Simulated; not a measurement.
**Polymorphs of CsReAs₄**

Computed with DFT PBE, scalar-relativistic, plane waves, PAW. Settings: cutoff 420 eV, Γ-centred meshes spaced at most about 0.3 Å⁻¹, and about 0.25 Å⁻¹ or finer for metals (2π included), Gaussian smearing. Spin is collinear in cells that carry moments; the others ran without spin or lost their moments.

The zero of energy is the elements' standard structures at the same level; no fitted shifts are applied.

These are static total energies at zero pressure. The comparison covers the computed candidates alone. These runs have no spin–orbit coupling, which can matter for Re. The reference form of As is held partly by dispersion forces, which this level lacks. The magnetic state reached may not be the lowest.

Invented guesses were relaxed alike, and ends that match in structure, energy and magnetic state were merged. ΔE counts from the first row. Coordination counts As atoms around Cs and Re (those within 1.25 times the shortest such distance or 1.15 times the sum of covalent radii; a plus sign parts nearer from farther groups; the shortest distance is added where it is long for a bond). The ends were matched against large subsets of the Crystallography Open Database and the Materials Project, so a missing match doesn't prove that a structure is unreported.

```
#         reached from  type and space group  atoms  Å³/atom             coordination  ΔE (meV/atom)  gap on mesh (eV)           moments  in databases
1  YAlCo4 type (P-6m2)       P-6m2 (No. 187)      6     24.7              Cs 15, Re 6              0              0.00              none      no match
2  CeGaNi4 type (Cmmm)         Cmmm (No. 65)      6     23.1            Cs 14, Re 4+4            215              0.00              none      no match
3          random cell       F-43m (No. 216)      6     27.5  Cs 12, Re 12 from 3.6 Å            797              0.00  parallel, 3.9 μB      no match
```

The lowest: Space group P-6m2 (No. 187), hexagonal, a = 7.220 Å, c = 3.286 Å. Cs is surrounded by 2 Cs at 3.29 Å, 15 As at 3.97–4.17 Å and 3 Re at 4.17 Å; around Re lie 6 As at 2.54 Å, 2 Re at 3.29 Å, 3 As at 4.17 Å and 3 Cs at 4.17 Å; around As on a site of symmetry -6m2 lie 6 As at 2.77 Å and 2 As at 3.29 Å; As on a site of symmetry mm2 is surrounded by 2 Re at 2.54 Å, 2 As at 2.77 Å, 4 As at 3.29–3.36 Å, 2 As at 3.86 Å and 4 Cs at 3.97 Å. Its energy over the elements is +0.19 eV/atom. A positive value: parting into the elements would lower its energy. An observed structure of this formula, if there is one, may be missing.

```
CELL_PARAMETERS angstrom
7.21989 0.00000 0.00000
-3.60994 6.25261 0.00000
0.00000 0.00000 3.28593
ATOMIC_POSITIONS crystal
Cs 0.66667 0.33333 0.00000
Re 0.00000 0.00000 0.00000
As 0.33333 0.66667 0.00000
As 0.68993 0.84497 0.50000
As 0.15503 0.84497 0.50000
As 0.15503 0.31007 0.50000
```

The second: Space group Cmmm (No. 65), orthorhombic, a = 6.583 Å, b = 9.432 Å, c = 4.465 Å. Around Cs lie 14 As at 3.39–3.64 Å and 4 Re at 3.98 Å; around Re lie 4 As at 2.60 Å, 4 As at 2.88 Å and 4 Cs at 3.98 Å; As on a site of symmetry m2m has 2 Re at 2.60 Å, 1 As at 2.65 Å, 4 As at 2.96 Å and 3 Cs at 3.39–3.55 Å; As on a site of symmetry 2/m has 2 Re at 2.88 Å, 4 As at 2.96 Å, 2 As at 3.29 Å and 4 Cs at 3.64 Å. Counting As atoms around Cs and Re, the first has Cs 15, Re 6 and the second has Cs 14, Re 4+4. Cells relaxed within their symmetry can be saddle points. Some structure types and database cells were kept out of the candidates from the start, so a known form may be missing.
